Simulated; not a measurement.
Molecular dynamics on a 2×2×1 supercell (16 atoms) of Mg2TeS (ordering on zincblende), relaxed with r2SCAN. Forces come from r2SCAN in a PAW code: a Nosé-Hoover thermostat at fixed volume, 200 K, steps of 1.5 fs. Classical nuclei, no spin polarisation; a few dozen steps show the first response, not equilibrium. The structure comes from a prototype and may be hypothetical.

```yaml
crystal:
  lattice:
    - [8.5993513546, 0.0, 0.0]
    - [0.0, 8.5993513546, 0.0]
    - [0.0, 0.0, 6.0079188927]
  atoms:
    - { symbol: S, position: [0.0, 0.0, 0.0] }
    - { symbol: Mg, position: [0.0, 0.25, 0.7855432514] }
    - { symbol: Te, position: [0.25, 0.25, 0.5] }
    - { symbol: Mg, position: [0.25, 0.0, 0.2144567486] }
    - { symbol: S, position: [0.0, 0.5, 0.0] }
    - { symbol: Mg, position: [0.0, 0.75, 0.7855432514] }
    - { symbol: Te, position: [0.25, 0.75, 0.5] }
    - { symbol: Mg, position: [0.25, 0.5, 0.2144567486] }
    - { symbol: S, position: [0.5, 0.0, 0.0] }
    - { symbol: Mg, position: [0.5, 0.25, 0.7855432514] }
    - { symbol: Te, position: [0.75, 0.25, 0.5] }
    - { symbol: Mg, position: [0.75, 0.0, 0.2144567486] }
    - { symbol: S, position: [0.5, 0.5, 0.0] }
    - { symbol: Mg, position: [0.5, 0.75, 0.7855432514] }
    - { symbol: Te, position: [0.75, 0.75, 0.5] }
    - { symbol: Mg, position: [0.75, 0.5, 0.2144567486] }
kpoints:
  mp_grid: { grid: [2, 2, 2] }
hamiltonian:
  xc: r2scan
scf:
  occupations: { method: fermi_dirac, width: 0.02 }
md:
  ensemble: nvt_nose_hoover
  temperature: 200
  timestep: 1.5
  n_steps: 20
  initial_velocities: maxwell_boltzmann
  seed: 9355
```

Run as `dft run input.yaml --threads 4 --pin off --max-ram 3686MiB --backend cpu --events-out ev --progress --plain --runs-dir out`.

Q: What wall time did it need on 4 threads of Arm Neoverse V1, with other jobs on the host, load about 0.6 per core, and what peak of host memory did it reach?

A: About 3.3 min, with a peak of 2.3 GiB.

| step | t (fs) | T (K) | free energy F from step 0 (meV/atom) | kinetic energy (meV/atom) | largest force (eV/Å) |
| --- | --- | --- | --- | --- | --- |
| 0 | 0 | 200 | 0.0 | 24.2 | 0.01 |
| 1 | 1.5 | 199 | 0.1 | 24.1 | 0.08 |
| 2 | 3 | 197 | 0.4 | 23.8 | 0.15 |
| 3 | 4.5 | 193 | 0.9 | 23.4 | 0.21 |
| 4 | 6 | 187 | 1.5 | 22.7 | 0.28 |
| 5 | 7.5 | 181 | 2.3 | 21.9 | 0.35 |
| 6 | 9 | 173 | 3.3 | 21.0 | 0.41 |
| 7 | 10.5 | 164 | 4.4 | 19.9 | 0.47 |
| 8 | 12 | 154 | 5.5 | 18.7 | 0.53 |
| 9 | 13.5 | 144 | 6.8 | 17.5 | 0.59 |
| 10 | 15 | 134 | 8.1 | 16.2 | 0.65 |
| 11 | 16.5 | 123 | 9.4 | 14.9 | 0.69 |
| 12 | 18 | 113 | 10.6 | 13.7 | 0.74 |
| 13 | 19.5 | 103 | 11.8 | 12.5 | 0.78 |
| 14 | 21 | 94 | 13.0 | 11.4 | 0.81 |
| 15 | 22.5 | 85 | 14.0 | 10.3 | 0.84 |
| 16 | 24 | 78 | 14.9 | 9.4 | 0.86 |
| 17 | 25.5 | 72 | 15.7 | 8.7 | 0.88 |
| 18 | 27 | 67 | 16.3 | 8.1 | 0.88 |
| 19 | 28.5 | 64 | 16.7 | 7.7 | 0.88 |
| 20 | 30 | 61 | 17.0 | 7.5 | 0.88 |

The temperature goes from 200 K to 61 K in 30 fs. The thermostat hasn't had time to restore it. The atoms start on their lattice sites with kinetic energy alone, so much of it first passes into potential energy. By the last step the atoms have moved 0.08 Å in the root mean square, the drift of the whole cell taken out, 0.15 Å at most.

Positions (Å) and forces (eV/Å) at step 20:
```
S   -0.040   0.011   0.129     0.242   0.093  -0.741
Mg  -0.020   2.186   4.668     0.232  -0.146   0.583
Te   2.099   2.159   2.965     0.356  -0.102   0.104
Mg   2.161  -0.013   1.275     0.005  -0.027   0.088
S    0.035   4.304  -0.001    -0.350   0.213  -0.194
Mg   0.016   6.549   4.663     0.000  -0.182   0.592
Te   2.150   6.467   3.032     0.189  -0.046  -0.244
Mg   2.135   4.320   1.271    -0.173   0.068   0.212
S    4.317  -0.109  -0.037    -0.492   0.315  -0.171
Mg   4.284   2.066   4.681    -0.067   0.246   0.060
Te   6.485   2.163   3.035    -0.534  -0.195  -0.496
Mg   6.367  -0.020   1.176     0.325   0.081   0.813
S    4.241   4.288   0.068     0.380  -0.200  -0.507
Mg   4.344   6.376   4.651    -0.164  -0.154   0.207
Te   6.493   6.439   3.017    -0.162   0.148  -0.398
Mg   6.423   4.316   1.259     0.214  -0.112   0.091
```
